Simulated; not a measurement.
# LaBi2BrO4: reading a single point

```
Br La O Bi
1.0
     3.78503   -0.01977    0.13496
    -0.01977    3.84059   -0.03606
     0.31905   -0.08524    9.40897
Br La O Bi
1 1 4 2
Direct
  0.98165 0.01124 0.49253
  0.01629 0.98441 0.99864
  0.50294 0.97866 0.85782
  0.02791 0.49994 0.84982
  0.47964 0.99086 0.14453
  0.02498 0.52490 0.14012
  0.52736 0.50489 0.72975
  0.47590 0.50235 0.26433
```

The numbers come from plane-wave PAW DFT: r2SCAN, no spin polarisation, 500 eV, 5×5×2 (shifted by 0, 0, 0.5 steps) k points, fermi-dirac occupations (width 0.0142 eV). Nothing was relaxed.

(1) Is the cell too large or too small?

(2) Which atom feels the largest force, and which way?

(3) What is the band gap?

(4) Give the Bader charges.

(5) What is the character of the valence top and the conduction bottom?

Origin: a known structure type with other elements, at an estimated volume, so it need not be a known compound. Caveats: an odd or shifted mesh can miss the band edges, so this level's true gap may be smaller; no spin-orbit coupling, which can shift this gap by tenths of an eV; atoms or cell far from equilibrium; f levels without a U or exact exchange are poorly placed.

Results:

(1) The pressure is 16.5 GPa (compression positive), so with the atoms held at these fractions the cell would first expand; the forces are large, so a full relaxation may end otherwise. The principal stresses 12.4, 16.1, 20.9 GPa differ, so its shape would change too.

(2) The largest is on O3: 3.44 eV/Å, components (1.84, 0.70, -2.82). It makes 73° with the line to a nearest neighbour, Bi7 at 2.16 Å.

(3) The gap on the k mesh is 2.39 eV; the mesh may miss the band edges, so the true gap of this level can be smaller.

(4) Bader charges in e: La +2.15, Bi +1.85, Br -0.72, O -1.28. In the mean La gives up most and O takes most.

(5) Within 0.7 eV of the edges, the states project mainly on O p (75 %) below the gap and on Bi p (68 %) above it.

The run behind this (8 atoms in its input) took 1.9 min on one thread (processor not recorded). The program was a development build.
